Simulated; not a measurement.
Computed with DFT PBE, scalar-relativistic, plane waves, PAW. Settings: cutoff 420 eV, Γ-centred meshes spaced at most about 0.3 Å⁻¹, and about 0.25 Å⁻¹ or finer for metals (2π included), Gaussian smearing. No spin polarisation.

These are static total energies at zero pressure.

Question: Order these relaxed structures of Zn2SiN2 by energy, lowest first, with the energy over the lowest of them.
A. Space group P-3m1 (No. 164), trigonal, a = 3.443 Å, c = 5.931 Å. Around Zn lie 3 N at 2.05 Å, 1 N at 2.37 Å, 3 Zn at 2.73 Å and 3 Si at 2.84 Å; around Si lie 6 N at 2.51 Å and 6 Zn at 2.84 Å; N is surrounded by 3 Zn at 2.05 Å, 1 Zn at 2.37 Å and 3 Si at 2.51 Å.
B. Space group R-3m (No. 166), trigonal, a = 4.966 Å, c = 10.356 Å. Zn has 1 N at 2.07 Å and 1 Si at 2.53 Å; around Si lie 2 Zn at 2.53 Å; N is surrounded by 1 N at 1.15 Å and 1 Zn at 2.07 Å.
C. Space group P6/mmm (No. 191), hexagonal, a = 4.317 Å, c = 10.582 Å. Zn has 3 Zn at 2.49 Å and 3 Si at 2.49 Å; Si has 6 Zn at 2.49 Å; N has 1 N at 1.10 Å.

Answer: C (0 meV/atom), A (264 meV/atom), B (347 meV/atom). C holds N–N pairs as short as in free N₂ molecules (shortest 1.10 Å); B holds N–N pairs (shortest 1.15 Å) (bonds between like non-metal atoms; other contacts aren't counted). All come from invented guesses. The lowest form computed isn't among them: it has space group R-3m (No. 166), 11.0 Å³/atom and lies 0.56 eV/atom below the best shown. Even the lowest of the cells shown lies +0.34 eV/atom against the elements.

No dispersion correction is applied, so the spacing and binding between layers, chains or molecules are poorly described (P6/mmm, R-3m), and this can change margins and order among such cells. Cells relaxed within their symmetry can be saddle points. Some structure types and database cells were kept out of the candidates from the start, so a known form may be missing.
